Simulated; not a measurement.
Theory: DFT PBE, scalar-relativistic, plane waves, PAW. Settings: cutoff 420 eV, Γ-centred meshes spaced at most about 0.3 Å⁻¹, and about 0.25 Å⁻¹ or finer for metals (2π included), Gaussian smearing. No spin polarisation.

Temperature and zero-point effects are left out.

Compare these two cells of Ti₃W₂C₅, each relaxed at this level.

1.

```
Ti W C
1.0
     2.97720    0.00000    0.00000
    -1.48860    2.57833    0.00000
     0.00000    0.00000   13.88464
Ti W C
3 2 5
Direct
  0.00000 0.00000 0.90215
  0.00000 0.00000 0.09785
  0.00000 0.00000 0.50000
  0.00000 0.00000 0.29904
  0.00000 0.00000 0.70096
  0.66667 0.33333 0.00000
  0.66667 0.33333 0.20211
  0.66667 0.33333 0.39721
  0.66667 0.33333 0.60279
  0.66667 0.33333 0.79789
```

2.

```
Ti W C
1.0
     2.97504    0.00000    0.00000
    -1.48752    2.57646    0.00000
     0.00000    0.00000   13.89435
Ti W C
3 2 5
Direct
  0.00000 0.00000 0.00000
  0.00000 0.00000 0.19507
  0.00000 0.00000 0.80493
  0.00000 0.00000 0.39749
  0.00000 0.00000 0.60251
  0.66667 0.33333 0.09988
  0.66667 0.33333 0.30221
  0.66667 0.33333 0.50000
  0.66667 0.33333 0.69779
  0.66667 0.33333 0.90012
```

Task: Which arrangement of the elements on these sites is preferred, and by what margin?

Result: They are level within the accuracy (3 meV/atom apart, with cell 2 the lower in these runs). The two share one framework of sites and differ in which element sits where. Cell 1 has Ti and W ordered on tungsten carbide sites, space group P-6m2 (No. 187), 10.7 Å³/atom and no gap on its mesh; cell 2 has Ti and W ordered on tungsten carbide sites, space group P-6m2 (No. 187), 10.7 Å³/atom and no gap. Counting C atoms around Ti and W (those within 1.25 times the shortest such distance or 1.15 times the sum of covalent radii, 1.27 where that leaves under three), cell 1 and cell 2 both have Ti 6, W 6. In cell 1, Ti on a site of symmetry 3m has 6 C at 2.19–2.25 Å, 1 Ti at 2.72 Å and 1 W at 2.79 Å; around W lie 6 C at 2.18–2.19 Å, 2 Ti at 2.79 Å and 6 W at 2.98 Å; C on a site of symmetry -6m2 has 6 Ti at 2.19 Å; 3 more sites not described. In cell 2, Ti on a site of symmetry -6m2 has 6 C at 2.21 Å and 2 Ti at 2.71 Å; W has 6 C at 2.17–2.23 Å, 1 Ti at 2.81 Å and 7 W at 2.85–2.98 Å; C on a site of symmetry 3m has 6 Ti at 2.17–2.21 Å; 3 more sites not described. Both come from invented guesses.

For metals, differences of a few meV/atom aren't resolved. Spin–orbit coupling, which can matter for W, is left out. Cells relaxed within their symmetry can be saddle points.
